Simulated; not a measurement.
Method: DFT PBE, scalar-relativistic, plane waves, PAW. All cells share a 420 eV cutoff and Γ-centred k meshes spaced at most about 0.3 Å⁻¹ (about 0.25 or finer for metals, 2π included). No spin polarisation.

Each guess is relaxed in cell and atoms at zero pressure, on a coarse mesh first where it starts far from rest and then on a converged one. The steps can't lower the symmetry of the start, but it can rise. Energies are static (0 K, no zero-point motion).

Two unrelaxed guesses for Ir2Ru3:

A.

```yaml
crystal:
  lattice:
    - [2.68987, 0.00000, 0.00000]
    - [-1.34494, 2.32950, 0.00000]
    - [0.00000, 0.00000, 21.87777]
  atoms:
    - { symbol: Ru, position: [0.33333, 0.66667, 0.60000] }
    - { symbol: Ru, position: [0.33333, 0.66667, 0.00000] }
    - { symbol: Ru, position: [0.33333, 0.66667, 0.40000] }
    - { symbol: Ru, position: [0.66667, 0.33333, 0.70000] }
    - { symbol: Ru, position: [0.66667, 0.33333, 0.30000] }
    - { symbol: Ru, position: [0.66667, 0.33333, 0.50000] }
    - { symbol: Ir, position: [0.33333, 0.66667, 0.80000] }
    - { symbol: Ir, position: [0.33333, 0.66667, 0.20000] }
    - { symbol: Ir, position: [0.66667, 0.33333, 0.90000] }
    - { symbol: Ir, position: [0.66667, 0.33333, 0.10000] }
```

B.

```yaml
crystal:
  lattice:
    - [2.68540, 0.00000, 0.00000]
    - [-1.34270, 2.32563, 0.00000]
    - [0.00000, 0.00000, 21.95066]
  atoms:
    - { symbol: Ru, position: [0.33333, 0.66667, 0.05000] }
    - { symbol: Ru, position: [0.33333, 0.66667, 0.25000] }
    - { symbol: Ru, position: [0.33333, 0.66667, 0.45000] }
    - { symbol: Ru, position: [0.66667, 0.33333, 0.55000] }
    - { symbol: Ru, position: [0.66667, 0.33333, 0.75000] }
    - { symbol: Ru, position: [0.66667, 0.33333, 0.95000] }
    - { symbol: Ir, position: [0.33333, 0.66667, 0.65000] }
    - { symbol: Ir, position: [0.33333, 0.66667, 0.85000] }
    - { symbol: Ir, position: [0.66667, 0.33333, 0.15000] }
    - { symbol: Ir, position: [0.66667, 0.33333, 0.35000] }
```

Question: Which guess leads to the lower structure, and by how much?

Answer: B ends lower, by 24 meV/atom. A: P-6m2 at 13.7 Å³/atom → P-6m2 at 14.1 Å³/atom; B: P6_3/mmc at 13.7 Å³/atom → P6_3/mmc at 14.1 Å³/atom. Counting all near atoms (those within 1.25 times the shortest distance at each site), the end of A and the end of B both have Ru 12, Ir 12. End of A. Conventional cell: a = 2.734 Å, c = 21.743 Å. Around Ru on a site of symmetry 3m lie 12 Ru at 2.64–2.73 Å; Ru on a site of symmetry -6m2 has 6 Ir at 2.68 Å and 6 Ru at 2.73 Å; Ir on its first site has 3 Ru at 2.69 Å and 9 Ir at 2.73–2.76 Å; 3 more sites not described. End of B. Conventional cell: a = 2.736 Å, c = 21.692 Å. Ru on a site of symmetry 3m is surrounded by 9 Ru at 2.62–2.74 Å and 3 Ir at 2.71 Å; Ru on a site of symmetry -6m2 has 6 Ir at 2.69 Å and 6 Ru at 2.74 Å; around Ir lie 6 Ru at 2.69–2.71 Å and 6 Ir at 2.74 Å.

Shaken at random and relaxed again, the end of A came back. Shaken at random and relaxed again, the end of B came back. For metals, differences of a few meV/atom aren't resolved. These runs have no spin–orbit coupling, which can matter for Ir.
